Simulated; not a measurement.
Computed with DFT PBE, scalar-relativistic, plane waves, PAW. All cells share a 420 eV cutoff and Γ-centred k meshes spaced at most about 0.3 Å⁻¹ (about 0.25 or finer for metals, 2π included). No spin polarisation in the final relaxations.

These are static total energies at zero pressure. All come from trial cells, and lower structures may exist.

Question: These unrelaxed guesses for ZnCd2O3 are each relaxed within their symmetry. Order them by the energy at which they end, lowest first.
A.

```xyz
6
Lattice="3.4857 0.0000 0.0000 -1.7429 3.0187 0.0000 0.0000 0.0000 8.5383" Properties=species:S:1:pos:R:3 pbc="T T T"
Zn    1.7429    1.0062    2.8461
Cd    0.0000    0.0000    0.0000
Cd    0.0000    2.0125    5.6922
O     0.0000    2.0125    7.8268
O     1.7429    1.0062    4.9807
O     0.0000    0.0000    2.1346
```

B.

```xyz
6
Lattice="-1.7429 1.7429 7.3944 1.7429 -1.7429 7.3944 1.7429 1.7429 -7.3944" Properties=species:S:1:pos:R:3 pbc="T T T"
Zn    0.0000    0.0000    0.0000
Cd    0.0000    0.0000    9.8592
Cd    0.0000    0.0000    4.9296
O     1.7429    0.0000    6.1620
O     1.7429    0.0000    1.2324
O     0.0000    1.7429    3.6972
```

Answer: B (ends in I-4m2, 0 meV/atom), A (ends in P3m1, 22 meV/atom).

Cells relaxed within their symmetry can be saddle points. Some candidate types were left out of the draw beforehand, so a known form may be missing.

Cost: of two of the runs behind this (PBE cell relaxation; inputs of 6 atoms), the shorter took 4.5 min of wall time and the longer 18 min, on one thread of Intel Xeon at 2.5 GHz (Skylake/Cascade Lake). Launch command: `dft run input.yaml --threads 1 --pin off --max-ram 2560MiB --backend cpu --events-out ev --progress --plain --runs-dir out`. The hosts were shared, so the times are rough. The program was a development build.
